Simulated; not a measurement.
Level of theory: DFT PBE, scalar-relativistic, plane waves, PAW. Cutoff 420 eV, Γ-centred meshes of about 0.25 Å⁻¹ or finer for metals and 0.3 Å⁻¹ for insulators (2π included), Gaussian smearing. No spin polarisation.

Temperature and zero-point effects are left out.

Two relaxed structures of CdSb2O4:

A.

```xyz
14
Lattice="7.1649 0.0000 0.0000 0.0000 10.0504 0.0000 0.0000 0.0000 3.3944" Properties=species:S:1:pos:R:3 pbc="T T T"
Cd    3.5825    5.0252    0.0000
Cd    0.0000    0.0000    0.0000
Sb    0.8075    7.0956    1.6972
Sb    6.3575    2.9548    1.6972
Sb    4.3899    7.9801    1.6972
Sb    2.7750    2.0704    1.6972
O     4.9868    6.9357    0.0000
O     2.1781    3.1147    0.0000
O     4.3080    3.6268    1.6972
O     2.8569    6.4237    1.6972
O     1.4044    8.1399    0.0000
O     5.7606    1.9105    0.0000
O     6.4394    8.6520    1.6972
O     0.7255    1.3984    1.6972
```

B.

```xyz
7
Lattice="5.7719 0.0000 0.0000 -2.8859 4.9986 0.0000 0.0000 0.0000 4.1255" Properties=species:S:1:pos:R:3 pbc="T T T"
Cd    0.0000    0.0000    2.4930
Sb    0.0000    3.3324    0.0158
Sb    2.8859    1.6662    0.0158
O     2.8859    0.0000    3.0037
O    -1.4430    2.4993    3.0037
O     1.4430    2.4993    3.0037
O     0.0000    0.0000    0.4464
```

Question: Which is lower in energy, and by how much?

Answer: A is lower, by 110 meV/atom. A has space group Pbam (No. 55), 17.5 Å³/atom and a gap of 2.33 eV on its mesh; B has space group P6mm (No. 183), 17.0 Å³/atom and a gap of 2.22 eV. Counting O atoms around Cd and Sb (those within 1.25 times the shortest such distance or 1.15 times the sum of covalent radii), A has Cd 6, Sb 4 and B has Cd 2, Sb 3. Both come from trial cells of a structure search.

No dispersion correction is applied, so the spacing and binding between layers, chains or molecules are poorly described (P6mm), and this can change margins and order among such cells. Spin–orbit coupling, which can matter for Sb, is left out. Kohn–Sham gaps at this level usually fall short of measured ones. The missing spin–orbit coupling can work the other way here. With atoms moved at random, A came back. B had no clear such test and can be a saddle point.

Wall times, where recorded: PBE cell relaxation (2 runs, 7 to 14 atoms), 1.9 to 4.2 min each on one thread; PBE phonon run, 19 min on 3 threads. They ran on Intel Xeon 6975P-C (Granite Rapids). Launch command of the longest: `dft run input.yaml --threads 3 --pin off --max-ram 7680MiB --backend cpu --events-out ev --progress --plain --runs-dir out`. Each time covers all that its run computed. The hosts were shared, so the times are rough. The program was a development build.
